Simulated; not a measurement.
All cells: G0W0@PBE, full frequency by contour deformation, hard PAW set made for 700 eV, band sums completed; response cutoff 200 eV, empty bands to 110 eV before completion, primitive cells on a 4×4×4 mesh, no spin-orbit coupling. Band edges are those of the mesh. The build that completes the sums treats q → 0 its own way. The mesh is coarse, the sums aren't at the basis limit and many cells are compressed or hypothetical, so the values aren't those of the ambient crystals.

(1) Order these cells by the G0W0 correction to the gap between the Kohn-Sham band edges, largest first.
A.
```
Li Br
1.0
     0.00000    2.72000    2.72000
     2.72000    0.00000    2.72000
     2.72000    2.72000    0.00000
Li Br
1 1
Direct
  0.00000 0.00000 0.00000
  0.50000 0.50000 0.50000
```
B.
```xyz
3
Lattice="0.0000 2.4250 2.4250 2.4250 0.0000 2.4250 2.4250 2.4250 0.0000" Properties=species:S:1:pos:R:3 pbc="T T T"
Os    0.0000    0.0000    0.0000
O     1.2125    1.2125    1.2125
O     3.6375    3.6375    3.6375
```
C.
```cif
data_structure
_symmetry_space_group_name_H-M 'P 1'
_symmetry_Int_Tables_number 1
_cell_length_a 4.8267
_cell_length_b 4.8267
_cell_length_c 4.8267
_cell_angle_alpha 32.509
_cell_angle_beta 32.509
_cell_angle_gamma 32.509
_cell_volume 28.88
loop_
_atom_site_label
_atom_site_type_symbol
_atom_site_fract_x
_atom_site_fract_y
_atom_site_fract_z
_atom_site_occupancy
Al1 Al 0.00000 0.00000 0.00000 1
Li1 Li 0.50000 0.50000 0.50000 1
O1 O 0.25000 0.25000 0.25000 1
O2 O 0.75000 0.75000 0.75000 1
```

Answers

(1) C (3.12 eV), A (2.37 eV), B (0.91 eV).

This ran on a trial build of the method. Model cells at fixed atoms, which needn't be the relaxed known crystals. OsO2: open d or f shells are treated without spin polarisation, so the state needn't be the lowest.
